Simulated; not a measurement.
All numbers below come from DFT PBE, scalar-relativistic, plane waves, PAW. Cutoff 420 eV, Γ-centred meshes of about 0.25 Å⁻¹ or finer for metals and 0.3 Å⁻¹ for insulators (2π included), Gaussian smearing. No spin polarisation.

These are static total energies at zero pressure.

Two relaxed structures of MoW₇:

A.

```
CELL_PARAMETERS angstrom
1.59182 -2.24604 0.00000
1.59182 2.24604 0.00000
0.00000 0.00000 18.00452
ATOMIC_POSITIONS crystal
Mo 0.00000 0.00000 0.00000
W 0.50000 0.50000 0.12454
W 0.00000 0.00000 0.24964
W 0.50000 0.50000 0.37487
W 0.00000 0.00000 0.50000
W 0.50000 0.50000 0.87546
W 0.00000 0.00000 0.75036
W 0.50000 0.50000 0.62513
```

B.

```
CELL_PARAMETERS angstrom
6.36329 0.00000 0.00000
0.00000 6.36329 0.00000
0.00000 0.00000 3.18009
ATOMIC_POSITIONS crystal
Mo 0.00000 0.00000 0.00000
W 0.75045 0.24955 0.50000
W 0.50000 0.50000 0.00000
W 0.24955 0.75045 0.50000
W 0.75045 0.75045 0.50000
W 0.00000 0.50000 0.00000
W 0.50000 0.00000 0.00000
W 0.24955 0.24955 0.50000
```

Problem. Which arrangement of the elements on these sites is preferred, and by what margin?

Solution. They are level within the accuracy (1 meV/atom apart, with A the lower in these runs). The two share one framework of sites and differ in which element sits where. A has Mo and W ordered on bcc sites, space group Cmmm (No. 65), 16.1 Å³/atom and no gap on its mesh; B has Mo and W ordered on bcc sites, space group P4/mmm (No. 123), 16.1 Å³/atom and no gap. Counting all near atoms (those within 1.25 times the shortest distance at each site; a plus sign parts nearer from farther groups), A and B both have Mo 8+6, W 8+6. Both come from trial cells of a structure search.

For metals, differences of a few meV/atom aren't resolved. These runs have no spin–orbit coupling, which can matter for W. Trial moments fell under 0.15 μB along the way in Cmmm and P4/mmm; another start might hold them. Cells relaxed within their symmetry can be saddle points.

Wall times with 8 atoms in the input, where recorded: PBE single point (2 runs), 34 to 88 s each; PBE cell relaxation (2 runs), 6.4 to 10 min each. They ran on one thread of AMD EPYC 7R43 (Zen 3). Launch command: `dft run input.yaml --threads 1 --pin off --max-ram 2560MiB --backend cpu --events-out ev --progress --plain --runs-dir out`. Each time covers all that its run computed. The hosts were shared, and the program was a development build.
